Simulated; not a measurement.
# CaTa2O6 (Rynersonite): the cost of one run

Program: an electronic-structure code. Level of theory: DFT, PBE, plane-wave PAW, default files, scalar-relativistic, as far as a step names no other. These are calculated values, not measurements.

## (1) The starting structure

Symmetry: Pnma, No. 62, orthorhombic system. Conventional cell: a = 11.068 Å, b = 7.505 Å, c = 5.378 Å, α = 90.00°, β = 90.00°, γ = 90.00°. Around Ca (site symmetry m) lie 8 O at 2.39 to 2.52 Å. Ta (site symmetry 1) has 6 O at 1.91 to 2.14 Å as nearest neighbours. O (site symmetry 1) is surrounded by 2 Ta at 1.96 to 2.14 Å and 2 Ca at 2.41 to 2.52 Å. Around O (site symmetry 1) lie 2 Ta at 1.91 to 2.02 Å and 1 Ca at 2.52 Å. O (site symmetry m) has 2 Ta at 1.98 Å and 1 Ca at 2.46 Å as nearest neighbours. Around O (site symmetry m) lie 2 Ta at 1.97 Å and 1 Ca at 2.39 Å.

As a file:

```cif
data_structure
_symmetry_space_group_name_H-M 'Pnma'
_symmetry_Int_Tables_number 62
_cell_length_a 11.0680
_cell_length_b 7.5050
_cell_length_c 5.3780
_cell_angle_alpha 90.000
_cell_angle_beta 90.000
_cell_angle_gamma 90.000
_cell_volume 446.73
loop_
_atom_site_label
_atom_site_type_symbol
_atom_site_symmetry_multiplicity
_atom_site_Wyckoff_symbol
_atom_site_fract_x
_atom_site_fract_y
_atom_site_fract_z
_atom_site_occupancy
Ca1 Ca 4 c 0.04170 0.25000 0.54216 1
Ta1 Ta 8 d 0.14133 0.99432 0.03897 1
O1 O 8 d 0.97521 0.04231 0.22968 1
O2 O 8 d 0.21126 0.06265 0.37270 1
O3 O 4 c 0.14606 0.25000 0.94687 1
O4 O 4 c 0.12200 0.75000 0.16783 1
```

The earlier run gave: gap on the mesh 3.68 eV, largest force 0.002 eV/Å, pressure 3.6 GPa.

Site by site (atoms counted from 1):

| site | atoms | first shell | V_zz (10²¹ V/m²) | η | C_Q (MHz) |
| --- | --- | --- | --- | --- | --- |
| Ca | 1, 2, 3, 4 | 8 O at 2.39–2.52 Å | 1.63 | 0.32 | -1.60 (⁴³Ca) |
| Ta | 5, 6, 7, 8, … | 6 O at 1.91–2.14 Å | -9.59 | 0.86 | -735 (¹⁸¹Ta) |
| O13 | 13, 14, 15, 16, … | 2 Ta at 1.96–2.14 Å, 2 Ca at 2.41–2.52 Å | -1.27 | 0.75 | 0.786 (¹⁷O) |
| O21 | 21, 22, 23, 24, … | 2 Ta at 1.91–2.02 Å, angle 133°; also 1 Ca at 2.52 Å | -2.05 | 0.77 | 1.27 (¹⁷O) |
| O29 | 29, 30, 31, 32 | 2 Ta at 1.98 Å, angle 151°; also 1 Ca at 2.46 Å | -1.86 | 0.47 | 1.15 (¹⁷O) |
| O33 | 33, 34, 35, 36 | 2 Ta at 1.97 Å, 1 Ca at 2.39 Å | 1.77 | 0.41 | -1.10 (¹⁷O) |

V_zz is the principal component of the electric field gradient with the largest magnitude, η = (V_xx − V_yy)/V_zz and C_Q = eQV_zz/h. Nuclear quadrupole moments: year-2017 set (Pyykkö).

## (2) Trying other settings (scf.convergence.dr2_threshold = 1e-08, basis.ecutrho_ratio = 6)

input.yaml

```yaml
crystal:
  lattice:
    - [11.068, 0.0, 0.0]
    - [0.0, 7.505, 0.0]
    - [0.0, 0.0, 5.378]
  atoms:
    - { symbol: Ca, position: [0.041696337, 0.25, 0.5421565363] }
    - { symbol: Ca, position: [0.458303663, 0.75, 0.0421565363] }
    - { symbol: Ca, position: [0.541696337, 0.25, 0.9578434637] }
    - { symbol: Ca, position: [0.958303663, 0.75, 0.4578434637] }
    - { symbol: Ta, position: [0.1413340471, 0.9943203335, 0.0389729342] }
    - { symbol: Ta, position: [0.3586659529, 0.0056796665, 0.5389729342] }
    - { symbol: Ta, position: [0.6413340471, 0.5056796665, 0.4610270658] }
    - { symbol: Ta, position: [0.8586659529, 0.4943203335, 0.9610270658] }
    - { symbol: Ta, position: [0.8586659529, 0.0056796665, 0.9610270658] }
    - { symbol: Ta, position: [0.6413340471, 0.9943203335, 0.4610270658] }
    - { symbol: Ta, position: [0.3586659529, 0.4943203335, 0.5389729342] }
    - { symbol: Ta, position: [0.1413340471, 0.5056796665, 0.0389729342] }
    - { symbol: O, position: [0.9752113319, 0.0423051987, 0.2296820698] }
    - { symbol: O, position: [0.5247886681, 0.9576948013, 0.7296820698] }
    - { symbol: O, position: [0.4752113319, 0.4576948013, 0.2703179302] }
    - { symbol: O, position: [0.0247886681, 0.5423051987, 0.7703179302] }
    - { symbol: O, position: [0.0247886681, 0.9576948013, 0.7703179302] }
    - { symbol: O, position: [0.4752113319, 0.0423051987, 0.2703179302] }
    - { symbol: O, position: [0.5247886681, 0.5423051987, 0.7296820698] }
    - { symbol: O, position: [0.9752113319, 0.4576948013, 0.2296820698] }
    - { symbol: O, position: [0.2112631263, 0.0626527384, 0.3726986886] }
    - { symbol: O, position: [0.2887368737, 0.9373472616, 0.8726986886] }
    - { symbol: O, position: [0.7112631263, 0.4373472616, 0.1273013114] }
    - { symbol: O, position: [0.7887368737, 0.5626527384, 0.6273013114] }
    - { symbol: O, position: [0.7887368737, 0.9373472616, 0.6273013114] }
    - { symbol: O, position: [0.7112631263, 0.0626527384, 0.1273013114] }
    - { symbol: O, position: [0.2887368737, 0.5626527384, 0.8726986886] }
    - { symbol: O, position: [0.2112631263, 0.4373472616, 0.3726986886] }
    - { symbol: O, position: [0.1460570085, 0.25, 0.9468678818] }
    - { symbol: O, position: [0.3539429915, 0.75, 0.4468678818] }
    - { symbol: O, position: [0.6460570085, 0.25, 0.5531321182] }
    - { symbol: O, position: [0.8539429915, 0.75, 0.0531321182] }
    - { symbol: O, position: [0.1220008882, 0.75, 0.1678316731] }
    - { symbol: O, position: [0.3779991118, 0.25, 0.6678316731] }
    - { symbol: O, position: [0.6220008882, 0.75, 0.3321683269] }
    - { symbol: O, position: [0.8779991118, 0.25, 0.8321683269] }
kpoints:
  mp_grid: { grid: [2, 3, 4] }
scf:
  occupations: { method: fermi_dirac, width: 0.02 }
  convergence: { dr2_threshold: 1.0e-08 }
hamiltonian:
  xc: pbe
  pseudopotentials: { kind: paw }
output:
  forces: true
  stress: true
  populations: true
  efg:
    quadrupole_moments_barn: { Ca: -0.0408, Ta: 3.17, O: -0.02558 }
    contact_densities: true
  write_density: true
  write_potential: true
  elf: true
  volumetric_format: npy
basis:
  ecutrho_ratio: 6
```

Command:

```bash
> dft run input.yaml --threads 4 --pin off --max-ram 8192MiB --backend cpu --events-out ev --progress --plain --runs-dir out
```

**Question.** How long does this run take on 4 threads of Intel Xeon 6975P-C (Granite Rapids), shared host, and how much memory does it need?

About 30 s, with a peak of 2.4 GiB.
